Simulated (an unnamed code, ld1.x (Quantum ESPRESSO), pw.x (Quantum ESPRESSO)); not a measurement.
**pw.x on fcc Si: one setting changed**

Potential: norm-conserving Troullier–Martins (Kleinman–Bylander form), ld1.x (Quantum ESPRESSO) 7.5, LDA (PW92); core [Ne], reference 3s2 3p2; waves: 3s (bound): rc 1.60 bohr; 3d channel at 0.05 Ry: rc 2.30 bohr; 3p (bound): rc 2.30 bohr; local part: the p channel; core correction: none.

The reference run (k-mesh 15³, cutoffs 50/200 Ry, Fermi–Dirac 0.01 Ry, mixing_beta 0.4, conv_thr 1e-9, no spin) gives 0.17 GPa at 13.850 Å³/atom, where all-electron LAPW gives 0.45 GPa. This run, with its own iteration cap, changes k-mesh shift to 1.

```
&control
  calculation='scf', prefix='x', pseudo_dir='./', outdir='./tmp', tstress=.true., disk_io='none'
/
&system
  ibrav=0, nat=1, ntyp=1, ecutwfc=50, ecutrho=200, nbnd=9,
  occupations='smearing', smearing='fd', degauss=0.01
/
&electrons
  conv_thr=1e-09, mixing_beta=0.4, electron_maxstep=50
/
ATOMIC_SPECIES
Si 1.0 Si.UPF
CELL_PARAMETERS angstrom
  0.00000000 1.90607474 1.90607474
  1.90607474 0.00000000 1.90607474
  1.90607474 1.90607474 0.00000000
ATOMIC_POSITIONS crystal
Si 0.0000 0.0000 0.0000
K_POINTS automatic
15 15 15 1 1 1
```

```bash
pw.x < Si.scf.in > Si.scf.out
```

**Question.** How does the run end?

**Answer.** It converges in 7 iterations; the free energy moves by -1.8 meV/atom and the pressure by +0.07 GPa.

```
Message from routine setup:
     using ibrav=0 with symmetry is DISCOURAGED, use correct ibrav instead
     lattice parameter (alat)  =       5.0939  a.u.
     unit-cell volume          =      93.4644 (a.u.)^3
     number of electrons       =         4.00
     number of Kohn-Sham states=            9
     kinetic-energy cutoff     =      50.0000  Ry
     charge density cutoff     =     200.0000  Ry
     scf convergence threshold =      1.0E-09
     Exchange-correlation= PW
     number of k points=   344  Fermi-Dirac smearing, width (Ry)=  0.0100
     iteration #  1     ecut=    50.00 Ry     beta= 0.40
     total energy              =      -7.90662147 Ry
     estimated scf accuracy    <       0.00391264 Ry
     iteration #  2     ecut=    50.00 Ry     beta= 0.40
     total energy              =      -7.90626151 Ry
     estimated scf accuracy    <       0.00121499 Ry
     iteration #  3     ecut=    50.00 Ry     beta= 0.40
     total energy              =      -7.90630208 Ry
     estimated scf accuracy    <       0.00000293 Ry
     iteration #  4     ecut=    50.00 Ry     beta= 0.40
     total energy              =      -7.90630266 Ry
     estimated scf accuracy    <       0.00000006 Ry
     iteration #  5     ecut=    50.00 Ry     beta= 0.40
     total energy              =      -7.90630266 Ry
     estimated scf accuracy    <       0.00000001 Ry
     iteration #  6     ecut=    50.00 Ry     beta= 0.40
     total energy              =      -7.90630266 Ry
     estimated scf accuracy    <          1.1E-09 Ry
     iteration #  7     ecut=    50.00 Ry     beta= 0.40
     the Fermi energy is    11.1554 ev
!    total energy              =      -7.90630266 Ry
     estimated scf accuracy    <          6.4E-12 Ry
     smearing contrib. (-TS)   =      -0.00190005 Ry
     The total energy is F=E-TS. E is the sum of the following terms:
     one-electron contribution =       4.72090013 Ry
     hartree contribution      =       0.02868032 Ry
     xc contribution           =      -2.47094253 Ry
     ewald contribution        =     -10.18304053 Ry
     convergence has been achieved in   7 iterations
          total   stress  (Ry/bohr**3)                   (kbar)     P=        2.37
     Message from routine punch:
     Nothing written, as per user request (disk_io='none')
```

The run took about 15 s on one core of a shared server CPU.
